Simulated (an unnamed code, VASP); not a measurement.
# One calculation of Mn, two programs

```
Mn
1.0
     0.00000    1.73750    1.73750
     1.73750    0.00000    1.73750
     1.73750    1.73750    0.00000
Mn
1
Direct
  0.00000 0.00000 0.00000
```

Alike in both runs: task single point; functional LDA; k mesh 18 × 18 × 18; occupations fermi-dirac, width 0.1 eV; no spin polarisation.

|  | VASP | unnamed code |
| --- | --- | --- |
| version | VASP 6.6.1 | unnamed code |
| potentials or method | VASP PAW LDA potentials, release 64 (Mn_pv) | plane waves (420 eV) with PAW, scalar-relativistic |
| plane-wave cutoff (eV) | 520 | 420 |
| valence electrons in the cell | 13 | 15 |

|  | VASP | unnamed code | unnamed code less VASP |
| --- | --- | --- | --- |
| pressure (GPa) | -11.4 | -11.8 | -0.35 |

The two sets of potentials don't hold the same shells in valence. The unnamed code warned: «pseudo_functional_mismatch».

Caveats: the run has no spin polarisation. Spin polarisation is off, so any magnetic state and its effect on volume and gap are missing.
